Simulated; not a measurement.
## Zn started on a Ga site next to Ga started in the widest void in spinel ZnGa2O4, 57 atoms, charge 0 (first site at 0.500, 0.500, 0.500 in fractions of the cell)

All numbers come from an electronic-structure code (PAW, plane waves, no spin–orbit coupling) at the single k point (¼, ¼, ¼) without its symmetry partners. The atoms were relaxed with PBEsol in a fixed cell; other functionals are single points on those atoms unless said otherwise. The valence top and gap of the host come from its small cell on a dense mesh, with the band extrema sought between the mesh points, lined up by the mean potential, PBEsol gap 2.50 eV, r²SCAN gap 3.20 eV.

Relaxed structure:

```cif
data_structure
_symmetry_space_group_name_H-M 'P 1'
_symmetry_Int_Tables_number 1
_cell_length_a 8.3400
_cell_length_b 8.3400
_cell_length_c 8.3400
_cell_angle_alpha 90.000
_cell_angle_beta 90.000
_cell_angle_gamma 90.000
_cell_volume 580.10
loop_
_atom_site_label
_atom_site_type_symbol
_atom_site_fract_x
_atom_site_fract_y
_atom_site_fract_z
_atom_site_occupancy
Zn1 Zn 0.87599 0.37421 0.37670 1
Zn2 Zn 0.31797 0.93879 0.32560 1
Zn3 Zn 0.37466 0.37250 0.87855 1
Zn4 Zn 0.12019 0.12639 0.12139 1
Zn5 Zn 0.87912 0.87787 0.87747 1
Zn6 Zn 0.50434 0.47900 0.52658 1
Zn7 Zn 0.63514 0.61938 0.08921 1
Zn8 Zn 0.62446 0.12095 0.62428 1
Zn9 Zn 0.12805 0.62360 0.62345 1
Ga1 Ga 0.50133 0.00581 0.99533 1
Ga2 Ga 0.75316 0.24500 0.99798 1
Ga3 Ga 0.75158 0.00232 0.25170 1
Ga4 Ga 0.00490 0.49694 0.99668 1
Ga5 Ga 0.24433 0.74908 0.99586 1
Ga6 Ga 0.99605 0.00243 0.50207 1
Ga7 Ga 0.24911 0.25480 0.50285 1
Ga8 Ga 0.24283 0.49213 0.25030 1
Ga9 Ga 0.50592 0.25783 0.24979 1
Ga10 Ga 0.76420 0.74522 0.51911 1
Ga11 Ga 0.25119 0.99916 0.75031 1
Ga12 Ga 0.75565 0.49438 0.74918 1
Ga13 Ga 0.99095 0.74479 0.24784 1
Ga14 Ga 0.00184 0.24859 0.74865 1
Ga15 Ga 0.50234 0.74669 0.75702 1
Ga16 Ga 0.49622 0.72578 0.31352 1
O1 O 0.51197 0.02687 0.23076 1
O2 O 0.74393 0.23915 0.23806 1
O3 O 0.51625 0.24077 0.00824 1
O4 O 0.74058 0.00948 0.01333 1
O5 O 0.00865 0.50646 0.23556 1
O6 O 0.22077 0.74054 0.23327 1
O7 O 0.00799 0.73505 0.00815 1
O8 O 0.23906 0.51057 0.01289 1
O9 O 0.01342 0.01086 0.73988 1
O10 O 0.24034 0.23795 0.74033 1
O11 O 0.01060 0.23833 0.51214 1
O12 O 0.23081 0.01709 0.51387 1
O13 O 0.26022 0.25626 0.26043 1
O14 O 0.48793 0.48925 0.24852 1
O15 O 0.48540 0.24703 0.48554 1
O16 O 0.25697 0.48765 0.48398 1
O17 O 0.51976 0.51111 0.76268 1
O18 O 0.74675 0.73558 0.75120 1
O19 O 0.52881 0.73557 0.53321 1
O20 O 0.75224 0.51055 0.51715 1
O21 O 0.75833 0.75820 0.26064 1
O22 O 0.98890 0.98809 0.26157 1
O23 O 0.99239 0.76276 0.48957 1
O24 O 0.76219 0.98499 0.48902 1
O25 O 0.76396 0.25564 0.75973 1
O26 O 0.99496 0.48535 0.76087 1
O27 O 0.99040 0.25861 0.98581 1
O28 O 0.77158 0.47994 0.98516 1
O29 O 0.26055 0.76127 0.76087 1
O30 O 0.48767 0.98919 0.76191 1
O31 O 0.48652 0.76643 0.98623 1
O32 O 0.26070 0.98832 0.99103 1
```

Chemical potentials μ are those of reference phases of the elements at zero temperature by the same functional (the usual solids, diamond for C, grey Sn, and the molecules H2, N2, O2, F2, Cl2, Br2 and S8).

```csv
functional,E(defect) − E(host) − Σ nμ + q·E_VBM (eV),monopole (eV),alignment (eV),formation energy at E_F = VBM (eV),moment (μB),"wall time, shared host"
PBEsol,5.45,0.00,0.00,5.45,0 (no spin),35 s on NVIDIA H100 (relaxation)
r²SCAN,5.93,0.00,0.00,5.93,0 (no spin),13 s on NVIDIA H100
```

r²SCAN one-electron levels near the gap (the ten most localised at most), from the host's valence top:

```csv
level (eV),spin,filling,atoms sharing it,element of the atom with most weight
-0.01,both,2.00,34.1,spread
0.06,both,2.00,25.0,spread
0.18,both,2.00,33.7,spread
0.24,both,2.00,31.9,spread
0.27,both,2.00,31.3,spread
0.31,both,2.00,29.2,spread
0.35,both,2.00,25.8,spread
0.59,both,2.00,9.2,O
0.74,both,2.00,8.8,O
3.33,both,2.00,8.4,Ga
```

All elements are taken at their own reference at once; growth conditions shift these energies, within the limits that competing phases set.

One k point and a cell of this size can leave errors of several tenths of an eV in such numbers.
